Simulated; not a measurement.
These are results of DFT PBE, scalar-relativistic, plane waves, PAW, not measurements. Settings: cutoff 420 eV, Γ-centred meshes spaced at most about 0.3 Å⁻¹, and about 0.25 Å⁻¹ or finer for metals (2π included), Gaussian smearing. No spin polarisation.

Temperature and zero-point effects are left out.

Two relaxed structures of Ge2Sb3O:

A.

```cif
data_structure
_symmetry_space_group_name_H-M 'I4/mmm'
_symmetry_Int_Tables_number 139
_cell_length_a 5.5133
_cell_length_b 5.5133
_cell_length_c 9.8878
_cell_angle_alpha 90.000
_cell_angle_beta 90.000
_cell_angle_gamma 90.000
_cell_volume 300.56
loop_
_atom_site_label
_atom_site_type_symbol
_atom_site_symmetry_multiplicity
_atom_site_Wyckoff_symbol
_atom_site_fract_x
_atom_site_fract_y
_atom_site_fract_z
_atom_site_occupancy
Ge1 Ge 4 e 0.00000 0.00000 0.18024 1
Sb1 Sb 4 d 0.00000 0.50000 0.25000 1
Sb2 Sb 2 b 0.50000 0.50000 0.00000 1
O1 O 2 a 0.00000 0.00000 0.00000 1
```

B.

```cif
data_structure
_symmetry_space_group_name_H-M 'P-3m1'
_symmetry_Int_Tables_number 164
_cell_length_a 3.9589
_cell_length_b 3.9589
_cell_length_c 9.8549
_cell_angle_alpha 90.000
_cell_angle_beta 90.000
_cell_angle_gamma 120.000
_cell_volume 133.76
loop_
_atom_site_label
_atom_site_type_symbol
_atom_site_symmetry_multiplicity
_atom_site_Wyckoff_symbol
_atom_site_fract_x
_atom_site_fract_y
_atom_site_fract_z
_atom_site_occupancy
Ge1 Ge 2 d 0.66667 0.33333 0.10424 1
Sb1 Sb 1 b 0.00000 0.00000 0.50000 1
Sb2 Sb 2 d 0.66667 0.33333 0.70161 1
O1 O 1 a 0.00000 0.00000 0.00000 1
```

Problem. Which would you expect to be lower, and how large is the difference?

Solution. A is lower, by 36 meV/atom. A has space group I4/mmm (No. 139), 25.0 Å³/atom and no gap on its mesh; B has space group P-3m1 (No. 164), 22.3 Å³/atom and no gap. Counting Ge or Sb atoms around O (for each partner element, those within 1.25 times its shortest distance or 1.15 times the sum of covalent radii, where it is the nearest in units of that sum or under 1.3; the shortest distance is added where it exceeds 1.18 times the sum of covalent radii), A has O 2 and B has O 6 from 2.5 Å. B holds Sb–Sb nets (shortest 3.03 Å); in A the shortest Sb–Sb distance is 3.70 Å. The lower one is the more open, so pressure narrows the difference. Even the lower one lies +0.03 eV/atom against the reference forms of the elements (uncorrected), a margin that errors in the energy of the gaseous reference can exceed. Both come from invented guesses.

These runs have no spin–orbit coupling, which can matter for Sb. Cells relaxed within their symmetry can be saddle points.
